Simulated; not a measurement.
Input

```yaml
crystal:
  lattice:
    - [3.2599357124, 0.0, 0.0]
    - [-1.6299678562, 2.8231871417, 0.0]
    - [0.0, 0.0, 5.2095910046]
  atoms:
    - { symbol: Zr, position: [0.3333333333, 0.6666666667, 0.25] }
    - { symbol: Zr, position: [0.6666666667, 0.3333333333, 0.75] }
hamiltonian:
  xc: rpbe
  pseudopotentials:
    kind: paw_fr
    paw:
      Zr: "pseudopotentials/Zr.paw"
basis:
  ecutwfc: 420
  fft_grid_basis: typed
kpoints:
  mp_grid: { grid: [11, 11, 6], shift: [0, 0, 0] }
magnetization:
  noncollinear: true
  spin_orbit: true
scf:
  occupations: { method: fermi_dirac, width: 0.1 }
```

Terminal output

```
Engine: dft, x86_64-unknown-linux-gnu
Pseudopotentials: kind: paw_fr
Pseudopotential: Zr, paw_fr, valence charge 12, recommended cutoff 420 eV (normal) 
Functional definition: RPBE
  parameter kappa = 0.804
  parameter beta = 0.06672455060314922
  exchange = rpbe_x(kappa = kappa, mu = beta*pi^2/3)
  correlation = pbe_c(beta = beta)
non-collinear run that drives no moment, with spin-orbit: no starting moment large enough to seed its density (crystal.atoms[].spin), no starting occupations that ask for one, no magnetisation constraint and no magnetic field, so the semilocal B_xc is pinned to zero
Crystal: 2 atoms, lattice volume = 47.946 Å³
Basis set: ecut = 420 eV, 965 PW (Γ)
Bands: 32, of which v1, the nominal top of the filled ones, is band 24 counted from 1 (23 counted from 0)
Symmetry: 24 space group operations + 24 with time reversal
Magnetic group: BNS 194.264 (UNI 1494), of the structure as read, at distance tolerance 3.6e-5 Å
k-points: 64 of 726
Projection manifold: j_resolved (fully-relativistic pseudo-atomic orbitals)
Non-local potential: Zr, projectors of the file, l = 0: 3, l = 1: 4, l = 2: 4, l = 3: 4
PAW form: soft (Blöchl's): semilocal exchange-correlation on the pseudo side does not see the compensation charge
PAW frozen core: Zr, regenerated for the run's functional, and the local potential with it (the file was generated under x = pbe(κ = 0.804, μ = 0.2195149727645171), c = pbe(β = 0.06672455060314922))
PAW one-centre angular grid: Zr, 590 points (default); XC on 64 Gauss nodes
Initial density: superposition of atomic densities (chi_scale 0.1, normalization cell)
Initial wavefunctions: pseudopotential atomic-orbital guess
Functional: x = rpbe, c = pbe(β = 0.06672455060314922)
SCF iter   1: F=—  HF=-8383.239395 eV  |F-HF|=—  |Δ(HF+E_count)|=         —  Δρ=2.92e-2  dr2=5.37e-1  dr2_m=0.00e0 (ungated)  ethr=3.10e-3  |M|=0.00e0 ∫|m|=0.00e0 μB  |m|>n=0.0e0 m-floor=0.0e0 τ_xc=0.0e0  β_m=0.30  ⟨swp⟩=5.0  Hψ=4865  notcnv=0
spin=Noncollinear: Kerker preconditioning applied to the charge; magnetization (m_x, m_y, m_z) channels mix plain (no charge-response kernel on spin).
SCF iter   2: F=—  HF=-8383.163098 eV  |F-HF|=—  |Δ(HF+E_count)|=   7.63e-2  Δρ=2.26e-2  dr2=3.18e-1  dr2_m=0.00e0 (ungated)  ethr=2.24e-3  |M|=0.00e0 ∫|m|=0.00e0 μB  |m|>n=0.0e0 m-floor=0.0e0 τ_xc=0.0e0  β_m=0.65  ⟨swp⟩=2.0  Hψ=1417  notcnv=0
SCF iter   3: F=—  HF=-8383.069251 eV  |F-HF|=—  |Δ(HF+E_count)|=   9.38e-2  Δρ=3.19e-3  dr2=3.32e-3  dr2_m=0.00e0 (ungated)  ethr=1.32e-3  |M|=0.00e0 ∫|m|=0.00e0 μB  |m|>n=0.0e0 m-floor=0.0e0 τ_xc=0.0e0  β_m=0.82  ⟨swp⟩=2.2  Hψ=1846  notcnv=0
SCF iter   4: F=—  HF=-8383.069290 eV  |F-HF|=—  |Δ(HF+E_count)|=   3.93e-5  Δρ=1.01e-3  dr2=5.41e-4  dr2_m=0.00e0 (ungated)  ethr=1.38e-5  |M|=0.00e0 ∫|m|=0.00e0 μB  |m|>n=0.0e0 m-floor=0.0e0 τ_xc=0.0e0  β_m=0.91  ⟨swp⟩=2.0  Hψ=1786  notcnv=0
SCF iter   5: F=—  HF=-8383.069219 eV  |F-HF|=—  |Δ(HF+E_count)|=   7.08e-5  Δρ=8.32e-5  dr2=2.92e-6  dr2_m=0.00e0 (ungated)  ethr=2.25e-6  |M|=0.00e0 ∫|m|=0.00e0 μB  |m|>n=0.0e0 m-floor=0.0e0 τ_xc=0.0e0  β_m=0.96  ⟨swp⟩=2.7  Hψ=1603  notcnv=0
SCF iter   6: F=—  HF=-8383.069221 eV  |F-HF|=—  |Δ(HF+E_count)|=   2.33e-6  Δρ=1.83e-5  dr2=1.43e-7  dr2_m=0.00e0 (ungated)  ethr=1.22e-8  |M|=0.00e0 ∫|m|=0.00e0 μB  |m|>n=0.0e0 m-floor=0.0e0 τ_xc=0.0e0  β_m=0.98  ⟨swp⟩=2.2  Hψ=1536  notcnv=0
SCF iter   7: F=-8383.069221 eV  HF=-8383.069221 eV  |F-HF|=2.27e-10  |Δ(HF+E_count)|=   1.39e-8  Δρ=3.22e-6  dr2=4.52e-9  dr2_m=0.00e0 (ungated)  ethr=4.17e-10  |M|=0.00e0 ∫|m|=0.00e0 μB  |m|>n=0.0e0 m-floor=0.0e0 τ_xc=0.0e0  ⟨swp⟩=2.0  Hψ=2038  notcnv=0
SCF 1 converged in 7 iterations: F = -8383.069221 eV  dr2 = 4.52e-9
SCF converged after 7 iterations
Magnetization: |M| = 0.0000 μB,  M = (+0.0000, +0.0000, +0.0000) μB
Absolute magnetization: 0.0000 μB (∫|m|)
  site 0: m = (+0.0000, +0.0000, +0.0000) μB, |m| = 0.0000 μB  (R = 1.33 Å)
  site 1: m = (+0.0000, +0.0000, +0.0000) μB, |m| = 0.0000 μB  (R = 1.33 Å)
Free energy (F): -8383.069221 eV
Harris-Foulkes:  -8383.069221 eV  (|F-HF|=2.27e-10)
Internal energy: -8382.997758 eV  (E = F + TS)
E sigma→0 (E₀):  -8383.033490 eV
Entropy (-TS):   -0.071463 eV (-35.732 meV/atom)
Fermi energy:    13.599122 eV
--- Per-component energies (eV) ---
  E_band       = -204.244535
  E_kinetic    = 663.432177
  E_local      = -1279.367464  (includes V_loc(G=0)·N_el)
  E_nonlocal   = 159.235879
  E_hartree    = 396.256364
  E_xc         = -322.818798
  E_vxc        = -380.364535  (∫ρ·V_xc dr)
  E_paw        = -5922.768555  (= ΣΔE_a)
  E_vpaw       = -159.691825  (= ΣTr[D̂ρ^β])
  E_aug_tail   = 0.000049  (compensation charges beyond the density's cutoff)
  E_ewald      = -2076.812184
  E_core_change = -0.155227  (= ΣΔE_core)
  E_smearing   = -0.071463  (= −TS)
  E_closure    = 0.000000  (closes the sum)
  Σ components = -8383.069221   (vs F -8383.069221, Δ=0.00e0)
```

Time and hardware: the run behind this (2 atoms in its input) took 15 s (wall time) on one thread (processor not recorded). The program was a development build.
